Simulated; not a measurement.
LiBr (wurtzite), relaxed with r2SCAN: space group P6_3mc (No. 186), hexagonal; conventional cell a = 4.158 Å, c = 6.687 Å, 25.03 Å³ an atom. Li is surrounded by 4 Br at 2.53–2.54 Å; Br is surrounded by 4 Li at 2.53–2.54 Å. One-shot G0W0@PBE in a PAW code on a 6×6×2 mesh (contour deformation, no spin-orbit coupling), from a PBE gap of 4.975 eV over the mesh points (the G0W0 gap is direct on the mesh); the number N of bands summed and the screening cutoff rise together. (Calculated; spin-unpolarised; the phase may be known or hypothetical.)

```tsv
N	cutoff (eV)	1000/N	G0W0 gap (eV)
172	80	5.814	7.222
386	140	2.591	7.435
```

Question: Lay a straight line in 1000/N through these rows.

Answer: The slope is -0.0661 eV per unit of 1000/N and the intercept 7.606 eV.

Question: Predict the gap at N = 701 (210 eV).

Answer: 7.606 + (-0.0661) × 1.427 = 7.512 eV; the run gives 7.526 eV, +0.014 eV from the line.

Question: With that run's result added, what limit do the last two rows suggest?

Answer: Their slope is (7.526 − 7.435)/(1.427 − 2.591) = -0.0782, which meets 1/N = 0 at 7.64 eV, against 7.606 eV from the first line. The slope steepens, so 1/N isn't yet asymptotic and the true limit probably lies higher still; the k mesh isn't extrapolated.

The runs are scalar-relativistic, without spin-orbit coupling.

Time and hardware: 3 timed runs behind this (inputs of 4 atoms) took 49 s to 18 min of wall time each, on 2 threads of Intel Xeon Platinum 8488C (Sapphire Rapids). Launch command: `dft run input.yaml --threads 2 --pin off --max-ram 3686MiB --backend cpu --events-out ev --progress --plain --runs-dir out`. The hosts were shared, so the times are rough. The program was a development build.
